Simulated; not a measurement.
Relaxed sheet of HfF₂ (a trial structure of the 1H type):

```yaml
crystal:
  lattice:
    - [3.03511, 0.00000, 0.00000]
    - [-1.51755, 2.62848, 0.00000]
    - [0.00000, 0.00000, 32.00000]
  periodic: [true, true, false]
  atoms:
    - { symbol: Hf, position: [0.00000, 0.00000, 0.50000] }
    - { symbol: F, position: [0.33333, 0.66667, 0.54460] }
    - { symbol: F, position: [0.33333, 0.66667, 0.45540] }
```

Method: DFT PBE+D3(BJ), scalar-relativistic, plane waves, PAW. Cutoff 420 eV; k points 12×12×1 on the computed 3-atom cell (Γ-centred); Gaussian smearing, width 0.02 eV; no spin polarisation. No periodic images along c.

Atoms relax at each strain; stress is positive in compression. Unstrained: gap 1.15 eV, thickness 2.855 Å.

Q: How does it respond to strain along x (y held) of -2, +2, +5 %?

A:
| strain (%) | ΔE (meV/cell) | σxx (N/m) | σyy (N/m) | gap | thickness (Å) |
| --- | --- | --- | --- | --- | --- |
| -2 | 12.5 | 2.57 | 0.39 | 1.22 eV | 2.878 |
| +2 | 11.3 | -2.24 | -0.36 | 1.08 eV | 2.832 |
| +5 | 66.4 | -5.05 | -0.88 | 0.98 eV | 2.803 |

Spin-orbit coupling is left out, which matters for the bands of heavy elements.

Wall times with 3 atoms in the input, where recorded: PBE+D3(BJ) cell relaxation, 26 s; PBE+D3(BJ) relaxation (3 runs), 82 s to 1.7 min each. They ran on one thread (processor not recorded). Each time covers all that its run computed. The program was a development build.
